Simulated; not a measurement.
**LaSi in the CsCl-type structure**

Method: r²SCAN, scalar-relativistic; no spin polarisation; PAW, 500 eV, Γ-centred 10×10×10 mesh, 0.05 eV Gaussian smearing; PAW files: the program's generated set soft_2.

```
La Si
1.0
     3.73122    0.00000    0.00000
     0.00000    3.73122    0.00000
     0.00000    0.00000    3.73122
La Si
1 1
Direct
  0.00000 0.00000 0.00000
  0.50000 0.50000 0.50000
```

The start was a prototype's sites filled with these elements. The Crystallography Open Database lists the compound in space group Pnma, so this is a trial structure.

Cell and atoms are those of this level's equilibrium.

The cell has space group Pm-3m (read at 0.01 Å). In it the stress is 0.00, 0.00, 0.00, 0.00, 0.00, 0.00 GPa and the largest force component 0.000 eV/Å. Each change below starts from this cell, without further relaxation. Stress is in GPa, positive in compression, in the order xx, yy, zz, yz, xz, xy; energies are counted from the cell above and are free energies with the smearing's entropy, which match forces and stress in a metal.

What happens when atom 2 (Si) is moved by 0.20 Å along z?

The energy changes by 47.6 meV per cell, and the force on it along the shift is -0.464 eV/Å (−F/u = 2.32 eV/Å²). Stress: 1.26, 1.26, -0.55, 0.00, 0.00, 0.00.
```tsv
atom	Fx (eV/Å)	Fy	Fz
La1	0.000	0.000	0.464
Si2	0.000	0.000	-0.464
```
In a harmonic crystal the energy would rise by −½F·u = ½ × 2.32 × 0.20² eV = 46.4 meV, which matches.

A single strain component, atoms carried along, gave the stress -1.06, 0.21, -1.06, 0.00, 0.00, 0.00. Which component, and about how large?

An engineering strain of 1 % in yy; the energy changes by -0.3 meV per cell.

All atoms and the cell are disturbed at random:
```xyz
2
Lattice="3.7337 0.0055 -0.0258 0.0055 3.6913 0.0256 -0.0258 0.0256 3.6941" Properties=species:S:1:pos:R:3 pbc="T T T"
La    0.0752   -0.0136    0.0142
Si    1.7815    1.8747    1.8327
```
Give the energy change, the stress and the forces.

36.4 meV per cell; stress 1.95, 1.59, 1.70, 0.13, -0.17, -0.05 GPa.
| atom | Fx (eV/Å) | Fy | Fz |
| --- | --- | --- | --- |
| La1 | -0.433 | 0.080 | -0.091 |
| Si2 | 0.433 | -0.080 | 0.091 |

No spin–orbit coupling, a notable omission for heavy elements. The cell is a metal with an odd number of electrons, and spin polarisation wasn't tried.

Run times: 4 timed runs behind this (r2SCAN single point; inputs of 2 atoms) took 5.8 to 36 s of wall time each, on 2 threads of Arm Neoverse V2. Launch command: `dft run input.yaml --threads 2 --pin off --max-ram 2662MiB --backend cpu --events-out ev --progress --plain --runs-dir out`. The hosts were shared with other jobs. The program was a development build.
